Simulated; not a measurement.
# YbPb under several functionals and dispersion corrections (calculated)

Starting cell:

```cif
data_structure
_symmetry_space_group_name_H-M 'P 1'
_symmetry_Int_Tables_number 1
_cell_length_a 3.5479
_cell_length_b 3.5479
_cell_length_c 4.5633
_cell_angle_alpha 90.000
_cell_angle_beta 90.000
_cell_angle_gamma 90.000
_cell_volume 57.44
loop_
_atom_site_label
_atom_site_type_symbol
_atom_site_fract_x
_atom_site_fract_y
_atom_site_fract_z
_atom_site_occupancy
Yb1 Yb 0.00000 0.00000 0.00000 1
Pb1 Pb 0.50000 0.50000 0.50000 1
```

Plane waves and PAW, scalar-relativistic (no spin–orbit coupling), 8×8×6 k-mesh. No spin polarisation. In the setting of the table the starting cell (space group P4/mmm) has 3.548 × 3.548 × 4.563 Å. Each functional was followed to zero pressure with shape and atoms relaxed, then fitted over four more volumes within ±4 % of it.

**Question.** Order the functionals by equilibrium volume, smallest first.
A. r2SCAN + D3(BJ)-ATM
B. PBEsol + D3(BJ)
C. revPBE + D3(BJ)
D. PBE + D3(BJ)
E. RPBE

**Answer.** B (25.64 Å³/atom), C (27.23 Å³/atom), D (27.58 Å³/atom), A (27.75 Å³/atom), E (30.78 Å³/atom).

**Question.** What are the cells and stiffnesses?

**Answer.** 
```csv
functional,V0 (Å³/atom),cell,B0 (GPa),B′ from the pressures,gap on the mesh,cutoff (eV)
revPBE + D3(BJ),27.23,3.474 × 3.474 × 4.518 Å,44,5.3,zero (metallic on this mesh),420
PBE + D3(BJ),27.58,3.497 × 3.497 × 4.513 Å,42,–,zero (metallic on this mesh),420
PBEsol + D3(BJ),25.64,3.405 × 3.405 × 4.426 Å,55,4.9,zero (metallic on this mesh),420
RPBE,30.78,3.644 × 3.644 × 4.637 Å,34,4.8,zero (metallic on this mesh),420
r2SCAN + D3(BJ)-ATM,27.75,3.526 × 3.526 × 4.462 Å,46,3.7,zero (metallic on this mesh),500
```

The volumes span 20.1 %, from PBEsol + D3(BJ) to RPBE. The stiffness doesn't follow the volume steadily: stiffest PBEsol + D3(BJ) (55 GPa at 25.64 Å³/atom), softest RPBE (34 GPa at 30.78 Å³/atom), yet r2SCAN + D3(BJ)-ATM is stiffer than PBE + D3(BJ) in a larger cell (46 against 42 GPa). B′ is left blank where a third-order fit to these five points leaves it in doubt. Pairwise dispersion terms leave out the screening by a metal's electrons, and so tend to pull metals in too far.

Caveats: the cell was built on a prototype listed for this compound, which may not be its ambient form; without a Hubbard U or exact exchange f levels lie too near the Fermi level, so a zero gap can be false.

Points behind the fit for r2SCAN + D3(BJ)-ATM:

| V (Å³/atom) | E − Emin (meV/atom) | P (GPa) |
| --- | --- | --- |
| 26.626 | 6.87 | 2.06 |
| 27.181 | 1.73 | 0.99 |
| 27.736 | 0.00 | 0.02 |
| 28.290 | 1.48 | -0.89 |
| 28.845 | 5.84 | -1.69 |

Timing: 30 of the runs behind this (inputs of 2 atoms) took 1.8 to 9.8 s of wall time each (median 2.7 s), on 4 threads of Intel Xeon Platinum 8488C (Sapphire Rapids). Launch command: `dft run input.yaml --threads 4 --pin off --max-ram 6144MiB --backend cpu --events-out ev --progress --plain --runs-dir out`. The hosts were shared with other jobs. The program was a development build.
